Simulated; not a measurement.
# CoGe (CsCl type): the cost of one run

Program: an electronic-structure code. Level of theory: DFT PBE, with the methods named in each step. These are calculated values, not measurements.

2 further runs of the same task are left out: 2 that didn't finish.

## 1. The system as given

Symmetry: Pm-3m, No. 221, cubic system. The conventional cell has a = 2.927 Å, b = 2.927 Å, c = 2.927 Å, α = 90.00°, β = 90.00°, γ = 90.00°. Co (site symmetry m-3m) is surrounded by 8 Ge at 2.53 Å. Around Ge (site symmetry m-3m) lie 8 Co at 2.53 Å.

As a file:

```
CELL_PARAMETERS angstrom
2.92679 0.00000 0.00000
0.00000 2.92679 0.00000
0.00000 0.00000 2.92679
ATOMIC_POSITIONS crystal
Co 0.00000 0.00000 0.00000
Ge 0.50000 0.50000 0.50000
```

Whether this phase is the stable one at these pressures isn't tested.

Atoms are numbered in the order of the input: Co1, Ge2.

## 2. The reference volume, LAPW

input.yaml reads:

```yaml
crystal:
  lattice:
    - [2.9267894796, 0.0, 0.0]
    - [0.0, 2.9267894796, 0.0]
    - [0.0, 0.0, 2.9267894796]
  atoms:
    - { symbol: Co, position: [0.0, 0.0, 0.0], spin: 1.7 }
    - { symbol: Ge, position: [0.5, 0.5, 0.5] }
magnetization:
  spin_polarized: true
kpoints:
  mp_grid: { grid: [15, 15, 15] }
  band_path:
    path:
      - [0.0, 0.0, 0.0]
      - [0.0, 0.5, 0.0]
      - [0.5, 0.5, 0.0]
      - [0.0, 0.0, 0.0]
      - [0.5, 0.5, 0.5]
      - [0.0, 0.5, 0.0]
      - [0.5, 0.5, 0.5]
      - [0.5, 0.5, 0.0]
    npoints: 14
scf:
  occupations: { method: fermi_dirac, width: 0.08 }
hamiltonian:
  xc: pbe
  pseudopotentials: { kind: all_electron, lapw: { basis_error: 0.001 } }
output:
  forces: true
  stress: true
  eigenvalues: true
  populations: true
  dos: { projected: true, de: 0.2, e_range: [-14, 8] }
```

The run is started by

```sh
$ dft run input.yaml --threads 1 --pin off --max-ram 3072MiB --backend cpu --events-out ev --progress --plain --runs-dir out
```

What time and memory should one allow on 1 thread of Arm Neoverse V1, shared host?

About 85 s, with a peak of 0.68 GiB.
